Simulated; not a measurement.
# ZrCu (P1): convergence with k mesh

Aim: find how far k mesh must go before the results for ZrCu settle, at r2SCAN. This setting moves, with any that are tied to it; all else stays.

Program: an electronic-structure code. These are calculated values, not measurements. Logs are shortened: lines on timing, memory, paths and dates and some standing lists are left out, and cuts for length are marked.

## (1) The cell of the first run

The typed cell holds 2 atoms: a = 3.687 Å, b = 3.661 Å, c = 3.524 Å, α = 61.70°, β = 60.97°, γ = 57.33°.

The cell was built by a generator and needn't be a form met in nature.

The cell isn't the ideal one: atoms moved at random, drawn with an rms of 0.05 Å.

## (2) With k mesh 3 × 3 × 3

The input, input.yaml:

```yaml
crystal:
  lattice:
    - [0.0, 2.51092174, 2.69924102]
    - [2.47307982, 0.0, 2.69924102]
    - [2.47307982, 2.51092174, 0.0]
  atoms:
    - { symbol: Zr, position: [0.510137, 0.491233, 0.488762] }
    - { symbol: Cu, position: [-0.002204, 0.010796, 0.00455] }
hamiltonian:
  xc: r2scan
  pseudopotentials: { kind: paw }
kpoints:
  mp_grid: { grid: [3, 3, 3] }
scf:
  occupations: { method: gaussian, width: 0.05 }
output:
  forces: true
  stress: true
  eigenvalues: true
```

Potentials or basis: built-in PAW.

The run is started by

```sh
$ dft run input.yaml --threads 2 --pin off --max-ram 5632MiB --backend cpu --events-out ev --progress --plain --runs-dir out
```

Log:

```text
Warning: RAYON_NUM_THREADS=2 ignored (pool sized by the plan → 2); use --threads N
Engine: dft, x86_64-unknown-linux-gnu
Pseudopotentials: kind: paw
Pseudopotential: Zr, paw, valence charge 12, recommended cutoff 500 eV (meta_gga), Zr.paw
Pseudopotential: Cu, paw, valence charge 19, recommended cutoff 500 eV (meta_gga), Cu.paw
Functional definition: r2SCAN
  parameter k0 = 0.174
  parameter k1 = 0.065
  parameter a1 = 4.9479
  exchange = r2scan_x(k0 = k0, k1 = k1, a1 = a1)
  correlation = r2scan_c
Crystal: 2 atoms, lattice volume = 33.523 Å³
Basis set: ecut = 500 eV, 869 PW (Γ), exchange–correlation on 108×108×108 points (64 copies of the dense FFT grid, shifted against one another)
Bands: 20, of which v1, the nominal top of the filled ones, is band 16 counted from 1 (15 counted from 0)
Symmetry: 1 space group operations
Space group: P1 (ITA 1), of the structure as read, at distance tolerance 3.2e-5 Å
k-points: 14 of 27 (time reversal used)
Non-local potential: Zr, projectors of the file, l = 0: 3, l = 1: 2, l = 2: 2, l = 3: 2
Non-local potential: Cu, projectors of the file, l = 0: 3, l = 1: 2, l = 2: 3, l = 3: 1
PAW form: soft (Blöchl's): semilocal exchange-correlation on the pseudo side does not see the compensation charge
PAW frozen core: Zr, regenerated for the run's functional (the file was generated under x = pbe(κ = 0.804, μ = 0.2195149727645171), c = pbe(β = 0.06672455060314922))
PAW frozen core: Cu, regenerated for the run's functional (the file was generated under x = pbe(κ = 0.804, μ = 0.2195149727645171), c = pbe(β = 0.06672455060314922))
PAW one-centre angular grid: Zr, 590 points (default); XC on 160 Gauss nodes
PAW one-centre angular grid: Cu, 590 points (default); XC on 160 Gauss nodes
Initial density: superposition of atomic densities (neutral atoms: chi_scale 0, normalization atom), corrected by the library's trained network
Initial wavefunctions: pseudopotential atomic-orbital guess
Functional: x = r2scan, c = r2scan; τ floored in thin density (d = 2e-4 eV/Å³)
SCF iter   1: F=—  HF=-10825.453079 eV  |F-HF|=—  |Δ(HF+E_count)|=         —  Δρ=4.46e-2  dr2=5.21e-1  dr2_τ=1.42e-2  ethr=1.77e-3  ⟨swp⟩=4.1  Hψ=1077  notcnv=0
preconditioner: auto → none  [insulator: Δε(μ)=0.298 eV  Ē_g=14.060 eV  σ=0.050 eV  W_gap=0.65  n_scr=14 (ndim 8)  ℏωp=29.4 eV  f_vac=0.000  D(μ)=5.90/eV (n_scr^D=108)  ε∞_Penn≈5.4]
SCF iter   2: F=—  HF=-10825.717231 eV  |F-HF|=—  |Δ(HF+E_count)|=   2.64e-1  Δρ=8.94e-2  dr2=1.93e0  dr2_τ=2.62e-2  ethr=1.68e-3  ⟨swp⟩=2.4  Hψ=596  notcnv=0  defer=4  recentre
SCF iter   3: F=—  HF=-10825.417928 eV  |F-HF|=—  |Δ(HF+E_count)|=   2.99e-1  Δρ=1.65e-2  dr2=7.06e-2  dr2_τ=6.20e-4  ethr=1.68e-3  ⟨swp⟩=2.1  Hψ=554  notcnv=0  defer=4
SCF iter   4: F=—  HF=-10825.413374 eV  |F-HF|=—  |Δ(HF+E_count)|=   4.55e-3  Δρ=3.38e-3  dr2=3.90e-3  dr2_τ=1.08e-4  ethr=2.28e-4  ⟨swp⟩=2.4  Hψ=516  notcnv=0  defer=4
SCF iter   5: F=—  HF=-10825.412854 eV  |F-HF|=—  |Δ(HF+E_count)|=   5.20e-4  Δρ=1.25e-3  dr2=4.20e-4  dr2_τ=1.69e-5  ethr=1.26e-5  ⟨swp⟩=2.0  Hψ=432  notcnv=0  defer=4
SCF iter   6: F=—  HF=-10825.412865 eV  |F-HF|=—  |Δ(HF+E_count)|=   1.09e-5  Δρ=4.75e-4  dr2=6.39e-5  dr2_τ=5.03e-7  ethr=1.36e-6  ⟨swp⟩=1.0  Hψ=276  notcnv=0  defer=4
SCF iter   7: F=—  HF=-10825.412864 eV  |F-HF|=—  |Δ(HF+E_count)|=   1.36e-6  Δρ=1.21e-4  dr2=4.53e-6  dr2_τ=8.76e-8  ethr=2.06e-7  ⟨swp⟩=2.4  Hψ=385  notcnv=0  defer=4
SCF iter   8: F=—  HF=-10825.412863 eV  |F-HF|=—  |Δ(HF+E_count)|=   1.37e-7  Δρ=2.31e-5  dr2=1.49e-7  dr2_τ=6.96e-9  ethr=1.46e-8  ⟨swp⟩=2.2  Hψ=389  notcnv=0  defer=4
SCF iter   9: F=-10825.412863 eV  HF=-10825.412863 eV  |F-HF|=4.43e-9  |Δ(HF+E_count)|=   5.59e-8  Δρ=6.11e-6  dr2=7.64e-9  dr2_τ=2.12e-10  ethr=3.23e-10  ⟨swp⟩=5.6  Hψ=1087  notcnv=0
SCF 1 converged in 9 iterations: F = -10825.412863 eV  dr2 = 7.64e-9
SCF converged after 9 iterations
Free energy (F): -10825.412863 eV
Harris-Foulkes:  -10825.412863 eV  (|F-HF|=4.43e-9)
Internal energy: -10825.405506 eV  (E = F + TS)
E sigma→0 (E₀):  -10825.409184 eV
Entropy (-TS):   -0.007358 eV (-3.679 meV/atom)
Fermi energy:    15.651702 eV
--- Per-component energies (eV) ---
  E_band       = -512.511697
  E_kinetic    = 636.568955
  E_local      = -5458.694728  (includes V_loc(G=0)·N_el)
  E_nonlocal   = 466.913320
  E_hartree    = 2360.308381
  E_xc         = -241.648564
  E_vxc        = -339.603470  (∫ρ·V_xc dr)
  E_paw        = -4642.775415  (= ΣΔE_a)
  E_vpaw       = -560.437054  (= ΣTr[D̂ρ^β])
  E_aug_tail   = 0.000153  (compensation charges beyond the density's cutoff)
  E_vtau       = 22.116559  (kinetic-family band-sum trace: ∫τ·v_τ [+ j·A + Jᵃ·Aᵃ] dr)
  E_ewald      = -3945.611759
  E_core_change = -0.465850  (= ΣΔE_core)
  E_smearing   = -0.007358  (= −TS)
  E_closure    = -0.000000  (closes the sum)
  Σ components = -10825.412863   (vs F -10825.412863, Δ=0.00e0)
--- Forces (eV/Å), atoms counted from 1 ---
  atom   1  Zr     0.78532059     0.05986434     0.00666376
  atom   2  Cu    -0.78532983    -0.05986749    -0.00666379
  max |Σ_I F_I| component: 9.24e-6 eV/Å
--- Stress (GPa, compression-positive) ---
       32.455180      -0.090919      -0.300801
       -0.090919      26.060805      -0.052117
       -0.300801      -0.052117       4.521676
  P = ⅓ Tr σ = 21.0126 GPa (210.126 kbar)
--- Band table (eV; the first three rows and the last of 14) ---
  k-point 0: bands = ["-101.8678", "-57.7707", "-57.7108", "-57.5516", "-34.9862", "-12.2374", "-12.1973", "-12.1231", "8.0810", "10.7019", "10.7152", "11.0156", "11.2232", "11.3544", "17.2875", "17.6005", "17.6534", "18.6843", "19.5524", "23.8116"]
  k-point 1: bands = ["-101.8677", "-57.7713", "-57.7113", "-57.5519", "-34.9566", "-12.4901", "-12.2546", "-12.1946", "10.3863", "11.1341", "11.3890", "11.4832", "11.6439", "11.7146", "14.9547", "15.6753", "16.2194", "18.6313", "18.7482", "22.0305"]
  k-point 2: bands = ["-101.8677", "-57.7713", "-57.7113", "-57.5519", "-34.9566", "-12.4938", "-12.2514", "-12.1941", "10.3856", "11.1313", "11.3945", "11.4957", "11.6266", "11.7171", "14.9550", "15.6641", "16.2255", "18.6328", "18.7513", "22.0317"]
  k-point 13: bands = ["-101.8677", "-57.7717", "-57.7117", "-57.5521", "-34.9381", "-12.4807", "-12.4275", "-12.2432", "10.9657", "11.1716", "11.4690", "11.7386", "11.7661", "12.5868", "14.2433", "15.4140", "16.3203", "18.8765", "19.2829", "21.9722"]
```

Wall time 1.9 s (2 threads of Intel Xeon 6975P-C (Granite Rapids), shared host); peak memory 0.44 GiB.

What came out:

* Free energy: -10825.4129 eV
* Pressure: 21.0 GPa
* Largest force: 0.788 eV/Å
* Band gap on the k mesh: none (metal or under the smearing width)

## (3) With k mesh 4 × 4 × 4

Changes to input.yaml since step 2:

```diff
@@ -12,3 +12,3 @@
 kpoints:
-  mp_grid: { grid: [3, 3, 3] }
+  mp_grid: { grid: [4, 4, 4] }
 scf:
```

Potentials or basis: built-in PAW.

The run is started by

```sh
$ dft run input.yaml --threads 2 --pin off --max-ram 5632MiB --backend cpu --events-out ev --progress --plain --runs-dir out
```

Run time: 2.7 s. Hardware: 2 threads of Intel Xeon 6975P-C (Granite Rapids), shared host; peak memory 0.46 GiB.

What came out:

* Free energy: -10825.2784 eV
* Pressure: 20.2 GPa
* Largest force: 0.614 eV/Å
* Band gap on the k mesh: none (metal or under the smearing width)

## (4) With k mesh 5 × 5 × 5

Changes to input.yaml since step 3:

```diff
@@ -12,3 +12,3 @@
 kpoints:
-  mp_grid: { grid: [4, 4, 4] }
+  mp_grid: { grid: [5, 5, 5] }
 scf:
```

The run is started by

```sh
$ dft run input.yaml --threads 2 --pin off --max-ram 5632MiB --backend cpu --events-out ev --progress --plain --runs-dir out
```

Run time: 3.6 s. Hardware: 2 threads of Intel Xeon 6975P-C (Granite Rapids), shared host; peak memory 0.51 GiB.

What came out:

* Free energy: -10825.3386 eV
* Pressure: 19.8 GPa
* Largest force: 0.750 eV/Å
* Band gap on the k mesh: none (metal or under the smearing width)

## (5) With k mesh 7 × 7 × 7

Changes to input.yaml since step 4:

```diff
@@ -12,3 +12,3 @@
 kpoints:
-  mp_grid: { grid: [5, 5, 5] }
+  mp_grid: { grid: [7, 7, 7] }
 scf:
```

The run is started by

```sh
$ dft run input.yaml --threads 2 --pin off --max-ram 5632MiB --backend cpu --events-out ev --progress --plain --runs-dir out
```

Wall time 7.3 s (2 threads of Intel Xeon 6975P-C (Granite Rapids), shared host); peak memory 0.58 GiB.

What came out:

```
Free energy            : -10825.3557 eV
Pressure               : 19.8 GPa
Largest force          : 0.862 eV/Å
Band gap on the k mesh : none (metal or under the smearing width)
```

## (6) With k mesh 8 × 8 × 8

Changes to input.yaml since step 5:

```diff
@@ -12,3 +12,3 @@
 kpoints:
-  mp_grid: { grid: [7, 7, 7] }
+  mp_grid: { grid: [8, 8, 8] }
 scf:
```

Potentials or basis: built-in PAW.

The run is started by

```sh
$ dft run input.yaml --threads 2 --pin off --max-ram 5632MiB --backend cpu --events-out ev --progress --plain --runs-dir out
```

It took 10 s on 2 threads of Intel Xeon 6975P-C (Granite Rapids), shared host; peak memory 0.65 GiB.

The run converged. Its results:

| Property | Result |
| --- | --- |
| Free energy | -10825.3573 eV |
| Pressure | 19.8 GPa |
| Largest force | 0.809 eV/Å |
| Band gap on the k mesh | none (metal or under the smearing width) |

## (7) With k mesh 10 × 10 × 10

Changes to input.yaml since step 6:

```diff
@@ -12,3 +12,3 @@
 kpoints:
-  mp_grid: { grid: [8, 8, 8] }
+  mp_grid: { grid: [10, 10, 10] }
 scf:
```

The run is started by

```sh
$ dft run input.yaml --threads 2 --pin off --max-ram 5632MiB --backend cpu --events-out ev --progress --plain --runs-dir out
```

Run time: 21 s. Hardware: 2 threads of Intel Xeon 6975P-C (Granite Rapids), shared host; peak memory 0.8 GiB.

The run converged. Its results:

```
Free energy            : -10825.3546 eV
Pressure               : 19.8 GPa
Largest force          : 0.804 eV/Å
Band gap on the k mesh : none (metal or under the smearing width)
```

## (8) With k mesh 12 × 12 × 12

Changes to input.yaml since step 7:

```diff
@@ -12,3 +12,3 @@
 kpoints:
-  mp_grid: { grid: [10, 10, 10] }
+  mp_grid: { grid: [12, 12, 12] }
 scf:
```

The run is started by

```sh
$ dft run input.yaml --threads 2 --pin off --max-ram 5632MiB --backend cpu --events-out ev --progress --plain --runs-dir out
```

Wall time 34 s (2 threads of Intel Xeon 6975P-C (Granite Rapids), shared host); peak memory 1.1 GiB.

It converged, with:

```
Free energy            : -10825.3559 eV
Pressure               : 19.8 GPa
Largest force          : 0.823 eV/Å
Band gap on the k mesh : none (metal or under the smearing width)
```

## (9) With k mesh 15 × 15 × 15

Changes to input.yaml since step 8:

```diff
@@ -12,3 +12,3 @@
 kpoints:
-  mp_grid: { grid: [12, 12, 12] }
+  mp_grid: { grid: [15, 15, 15] }
 scf:
```

Potentials or basis: built-in PAW.

The run is started by

```sh
$ dft run input.yaml --threads 2 --pin off --max-ram 5632MiB --backend cpu --events-out ev --progress --plain --runs-dir out
```

Wall time 62 s (2 threads of Intel Xeon 6975P-C (Granite Rapids), shared host); peak memory 1.7 GiB.

The run converged. Its results:

- Free energy: -10825.3557 eV
- Pressure: 19.8 GPa
- Largest force: 0.813 eV/Å
- Band gap on the k mesh: none (metal or under the smearing width)

## (10) Result

```tsv
k mesh	energy less the tightest run, at zero smearing (meV/atom)	pressure (GPa)	largest force (eV/Å)	SCF cycles	CPU time (s)	peak memory (GiB)
3 × 3 × 3	-27.46	21.01	0.788	9	3.3	0.44
4 × 4 × 4	39.01	20.22	0.614	9	4.7	0.46
5 × 5 × 5	8.95	19.80	0.750	9	6.5	0.51
7 × 7 × 7	0.13	19.78	0.862	9	14	0.58
8 × 8 × 8	-0.65	19.83	0.809	9	19	0.65
10 × 10 × 10	0.73	19.78	0.804	9	39	0.8
12 × 12 × 12	-0.08	19.78	0.823	9	64	1.1
15 × 15 × 15	0.00	19.79	0.813	9	120	1.7
```

Against the tightest run, the energy stays within 1 meV/atom from 7 × 7 × 7 on; the pressure stays within 0.1 GPa from 5 × 5 × 5 on. Not settled before the last step: the largest force (to 0.005 eV/Å). Meshes of other sizes hit other points, so gaps and Fermi surfaces needn't settle smoothly. The tightest run that finished is the yardstick and may itself not be fully converged.

Caveats: the PAW data sets come from PBE, with cores solved anew for the run's functional, which leaves a small shift of forces and pressure.
